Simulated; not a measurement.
**TiTe: settings compared**

The input file (plane waves):

```yaml
crystal:
  lattice:
    - [2.02123564, 3.50088172, 0.0]
    - [-2.02123564, 3.50088172, 0.0]
    - [0.0, 0.0, 5.73443425]
  atoms:
    - { symbol: Te, position: [0.3333, 0.3334, 0.25] }
    - { symbol: Te, position: [0.6666, 0.6667, 0.75] }
    - { symbol: Ti, position: [0.0, 0.0, 0.0], spin: 0.8 }
    - { symbol: Ti, position: [0.0, 0.0, 0.5], spin: 0.8 }
kpoints:
  mp_grid: { grid: [5, 5, 3], shift: [0, 0, 0] }
magnetization:
  spin_polarized: true
scf:
  occupations: { method: fermi_dirac }
hamiltonian:
  pseudopotentials: { kind: paw }
  xc: r2scan
basis:
  ecutwfc: 500
output:
  forces: true
  stress: true
  eigenvalues: true
relax:
  max_steps: 40
  cell: {}
```

Launch command:

```bash
dft run input.yaml --threads 1 --pin off --max-ram 2560MiB --backend cpu --events-out ev --progress --plain --runs-dir out
```

Origin of the cell: a known structure type with other elements, at an estimated volume, so it need not be a known compound.

The smearing width isn't typed, so it takes its default of 0.1 eV.

Output of this run (shortened):

```
Pseudopotentials: kind: paw
Pseudopotential: Te, paw, valence charge 16, recommended cutoff 500 eV (meta_gga), Te.paw
Pseudopotential: Ti, paw, valence charge 12, recommended cutoff 500 eV (meta_gga), Ti.paw
Functional definition: r2SCAN
  exchange = r2scan_x(k0 = k0, k1 = k1, a1 = a1)
  correlation = r2scan_c
Crystal: 4 atoms, lattice volume = 81.155 Å³
Basis set: ecut = 500 eV, 2103 PW (Γ), exchange–correlation on 120×120×180 points (64 copies of the dense FFT grid, shifted against one another)
Bands: 35, of which v1, the nominal top of the filled ones, is band 28 counted from 1 (27 counted from 0)
Symmetry: 4 space group operations
Space group: Ama2 (ITA 40), of the structure as read, at distance tolerance 4.3e-5 Å
[… 10 lines left out …]
Starting moments: Σ|m| = 1.6 μB on 2 of 4 sites
Functional: x = r2scan, c = r2scan; τ floored in thin density (d = 2e-4 eV/Å³)
SCF iter   1: F=—  HF=-19000.158003 eV  Δρ=2.18e-2  dr2=1.06e0  dr2_τ=9.19e-3  dr2_m=3.61e-2  M=1.494 μB ∫|m|=1.553 μB
SCF iter   2: F=—  HF=-18999.936296 eV  Δρ=1.26e-2  dr2=6.46e-1  dr2_τ=4.28e-3  dr2_m=1.23e-2  M=1.586 μB ∫|m|=1.683 μB  κ⁻¹=1.0e0(r=1)
SCF iter   3: F=—  HF=-19000.295603 eV  Δρ=1.05e-2  dr2=5.24e-1  dr2_τ=1.24e-3  dr2_m=4.51e-3  M=1.670 μB ∫|m|=1.767 μB  κ⁻¹=1.7e-2(r=2)
SCF iter   4: F=—  HF=-19000.708825 eV  Δρ=4.40e-3  dr2=8.50e-2  dr2_τ=3.47e-4  dr2_m=3.29e-3  M=1.967 μB ∫|m|=2.096 μB  κ⁻¹=3.5e-3(r=3)
SCF iter   5: F=—  HF=-19000.656652 eV  Δρ=3.26e-3  dr2=1.75e-2  dr2_τ=3.55e-4  dr2_m=1.28e-3  M=2.029 μB ∫|m|=2.179 μB
[… 7 lines left out …]
SCF iter  13: F=—  HF=-19000.801883 eV  Δρ=2.90e-5  dr2=9.66e-7  dr2_τ=1.12e-8  dr2_m=2.39e-7  M=1.994 μB ∫|m|=2.141 μB  κ⁻¹=3.6e-5(r=8)
SCF iter  14: F=—  HF=-19000.801885 eV  Δρ=1.08e-5  dr2=2.05e-7  dr2_τ=3.25e-9  dr2_m=1.99e-8  M=1.995 μB ∫|m|=2.141 μB  κ⁻¹=9.4e-6(r=8)
SCF iter  15: F=—  HF=-19000.801885 eV  Δρ=6.78e-6  dr2=4.48e-8  dr2_τ=8.60e-10  dr2_m=1.22e-8  M=1.995 μB ∫|m|=2.142 μB  κ⁻¹=2.8e-6(r=8)
SCF iter  16: F=—  HF=-19000.801885 eV  Δρ=2.78e-6  dr2=6.37e-9  dr2_τ=1.68e-10  dr2_m=2.96e-9  M=1.995 μB ∫|m|=2.142 μB  κ⁻¹=1.7e-6(r=8)
SCF iter  17: F=-19000.801885 eV  HF=-19000.801885 eV  Δρ=1.31e-6  dr2=1.75e-9  dr2_τ=4.89e-11  dr2_m=4.66e-10  M=1.995 μB ∫|m|=2.142 μB
relax step   1: F+E_penalty+E_count = -19000.801885 eV  Δ(F+E_penalty+E_count) = +0.000e0 eV  max|allowed force component| = 1.835e-3 eV/Å  Δτ_max = 0.0000 Å  P = +13.629 GPa  Ω = 81.155 Å³ […]
relax step   2: F+E_penalty+E_count = -19001.258885 eV  Δ(F+E_penalty+E_count) = -4.570e-1 eV  max|allowed force component| = 1.148e-4 eV/Å  Δτ_max = 0.0002 Å  P = +1.543 GPa  Ω = 92.074 Å³ […]
relax step   3: F+E_penalty+E_count = -19001.272819 eV  Δ(F+E_penalty+E_count) = -1.393e-2 eV  max|allowed force component| = 2.169e-5 eV/Å  Δτ_max = 0.0000 Å  P = +0.549 GPa  Ω = 93.647 Å³ […]
relax step   4: F+E_penalty+E_count = -19001.285974 eV  Δ(F+E_penalty+E_count) = -1.315e-2 eV  max|allowed force component| = 2.568e-5 eV/Å  Δτ_max = 0.0000 Å  P = +0.098 GPa  Ω = 95.018 Å³ […]
relax step   5: F+E_penalty+E_count = -19001.326715 eV  Δ(F+E_penalty+E_count) = -4.074e-2 eV  max|allowed force component| = 7.156e-5 eV/Å  Δτ_max = 0.0000 Å  P = -0.674 GPa  Ω = 96.305 Å³ […]
[… 2 lines left out …]
relax step   8: F+E_penalty+E_count = -19001.361654 eV  Δ(F+E_penalty+E_count) = -7.756e-3 eV  max|allowed force component| = 2.266e-4 eV/Å  Δτ_max = 0.0001 Å  P = -0.012 GPa  Ω = 94.095 Å³ […]
relax step   9: F+E_penalty+E_count = -19001.361992 eV  Δ(F+E_penalty+E_count) = -3.377e-4 eV  max|allowed force component| = 1.913e-4 eV/Å  Δτ_max = 0.0000 Å  P = +0.014 GPa  Ω = 93.958 Å³ […]
relax step  10: F+E_penalty+E_count = -19001.368465 eV  Δ(F+E_penalty+E_count) = -6.473e-3 eV  max|allowed force component| = 1.870e-4 eV/Å  Δτ_max = 0.0000 Å  P = +0.043 GPa  Ω = 93.958 Å³  stress off target by 6.22e-2 GPa […]
relax step  11: F+E_penalty+E_count = -19001.368450 eV  Δ(F+E_penalty+E_count) = +1.463e-5 eV  max|allowed force component| = 8.205e-5 eV/Å  Δτ_max = 0.0000 Å  P = +0.001 GPa  Ω = 94.023 Å³ […]
relax step  12: F+E_penalty+E_count = -19001.368495 eV  Δ(F+E_penalty+E_count) = -4.489e-5 eV  max|allowed force component| = 7.996e-5 eV/Å  Δτ_max = 0.0000 Å  P = +0.001 GPa  Ω = 94.023 Å³  stress off target by 2.25e-3 GPa […]
SCF 12 converged in 7 iterations: F = -19001.368495 eV  dr2 = 2.10e-11
basis re-selected at this cell: Δ(F+E_penalty+E_count) = -4.489e-5 eV, ΔP = +0.000 GPa vs the last step (what re-selecting the basis moved, of the pressure what is left beyond the Pulay corre […]
an SCF from antiferromagnetic starting moments (0.00, 0.00, -1.37, 1.37 Bohr magnetons, atom by atom) was not made, so that it is not known whether that order lies lower: the deck asks for wh […]
SCF converged after 7 iterations
Stability not checked: this state was not tested for a lower state beside it, because the mixer in use, unlike msr1, does not test its closes by its own steps (another_mixer; see scf.mixing.algorithm and scf.lower_state_search)
Magnetization: 3.2307 μB (29.6154 up, 26.3846 down)
Absolute magnetization: 3.4416 μB (∫|ρ↑−ρ↓|, with the PAW one-centre terms)
Spin contamination: 0.0494 ħ² per cell (⟨S²⟩ above its minimum at these occupations)
Per-site moments (μB) at R_I (Å): [(-0.040816, 1.181944), (-0.040816, 1.181944), (1.340579, 1.181944), (1.340579, 1.181944)]
Free energy (F): -19001.368495 eV
Harris-Foulkes:  -19001.368495 eV  (|F-HF|=3.64e-12)
Internal energy: -19001.246173 eV  (E = F + TS)
E sigma→0 (E₀):  -19001.307334 eV
Entropy (-TS):   -0.122322 eV (-30.581 meV/atom)
Fermi energy:    12.440301 eV
--- Per-component energies (eV) ---
  E_band       = -831.572421
  E_kinetic    = 909.369033
  E_local      = -3987.566752  (includes V_loc(G=0)·N_el)
  E_nonlocal   = -595.994320
  E_hartree    = 2226.728985
  E_xc         = -417.272023
  E_vxc        = -489.683003  (∫ρ·V_xc dr)
  E_paw        = -11492.786173  (= ΣΔE_a)
  E_vpaw       = -1152.768002  (= ΣTr[D̂ρ^β])
  E_aug_tail   = 0.000103  (compensation charges beyond the density's cutoff)
  E_vtau       = 31.612741  (kinetic-family band-sum trace: ∫τ·v_τ [+ j·A + Jᵃ·Aᵃ] dr)
  E_ewald      = -5643.787823
  E_core_change = 0.062797  (= ΣΔE_core)
  E_smearing   = -0.122322  (= −TS)
  Σ components = -19001.368495   (vs F -19001.368495, Δ=0.00e0)
--- Forces (eV/Å), atoms counted from 1 ---
  atom   1  Te     0.000001    -0.000080     0.000000
  atom   2  Te     0.000001     0.000080    -0.000000
  atom   3  Ti     0.000001    -0.000000     0.000000
  atom   4  Ti     0.000001    -0.000000     0.000000
  max |Σ_I F_I| component: 2.21e-6 eV/Å
--- Stress (GPa, compression-positive) ---
        0.000361      -0.000000      -0.000000
       -0.000000      -0.000001      -0.000000
       -0.000000      -0.000000       0.002253
  P = ⅓ Tr σ = 0.0009 GPa (0.009 kbar)
--- Relaxed structure (10 steps of the walk, 10 accepted, 2 SCFs on fresh bases) ---
  F+E_penalty+E_count = -19001.368495 eV   max|allowed force component| = 7.996e-5 eV/Å   (the final SCF, on the basis selected at the relaxed cell)
  cell:  # Å, volume = 94.0234 Å³
    - [2.002477, 3.468381, 3.325e-17]
    - [-2.002477, 3.468381, 3.325e-17]
    - [0.0, 5.446e-17, 6.768802]
  atoms:
    - { symbol: Te, position: [0.333310, 0.333360, 0.25] }
    - { symbol: Te, position: [0.666640, 0.666690, 0.75] }
    - { symbol: Ti, position: [-2.498e-5, 2.498e-5, 0.0] }
    - { symbol: Ti, position: [-2.498e-5, 2.498e-5, 0.5] }
```

The same input was run again with these changes:

1. `scf.mixing.algorithm` default → anderson; `scf.mixing.beta` default → 0.1; `basis.ecutwfc` 500 → "800 eV"; `basis.xc_grid` default → 2
2. `magnetization` { spin_polarized: true } → { spin_polarized: true } (starts: random); typed moments: Te1 -1, Te2 -1, Ti3 0.5, Ti4 -1
3. `kpoints.mp_grid.grid` [5, 5, 3] → [2, 2, 1]; `kpoints.mp_grid.shift` [0, 0, 0] → [0.5, 0.5, 0.5]
4. `basis.xc_grid` default → 2

| run | end | SCF iterations | volume (Å³/atom) | max force component (eV/Å) | gap on mesh (eV) | moment (μB) | ΔE(σ→0) (meV/atom) |
| --- | --- | --- | --- | --- | --- | --- | --- |
| base | converged | 135 | 23.51 | 0.000 | none | 3.23 | 0 |
| 1 | converged | 183 | 23.51 | 0.000 | none | 3.23 | -2.21 |
| 2 | converged | 121 | 24.01 | 0.005 | none | 0.02 | -8.77 |
| 3 | converged | 186 | 20.82 | 0.000 | 1.85 | 4.00 | -474.10 |
| 4 | cut by time | 106 | – | – | – | – | – |

Energies are compared only where functional, datasets, charge and starting cell are the same.

Run 2, 3 relaxed to another structure than the base run, so its differences aren't those of the setting alone.

Not properties of the system: run 3 (too coarse or loose: `kpoints.mp_grid.grid` = [2, 2, 1]).

Caveats of the base run: no dispersion correction, so spacings can come out too large where layers or molecules are weakly bound; no spin-orbit coupling, though heavy elements are present; one start, so the magnetic state may not be the lowest; the k mesh is coarse if the cell is a metal; the relaxation held the start's symmetry, so the end may be a saddle point.

Time of the base run: 6.1 min on 1 thread of Intel(R) Xeon(R) Platinum 8488C (Sapphire Rapids), on a shared host, peak memory 0.66 GiB, from the program's own first density.
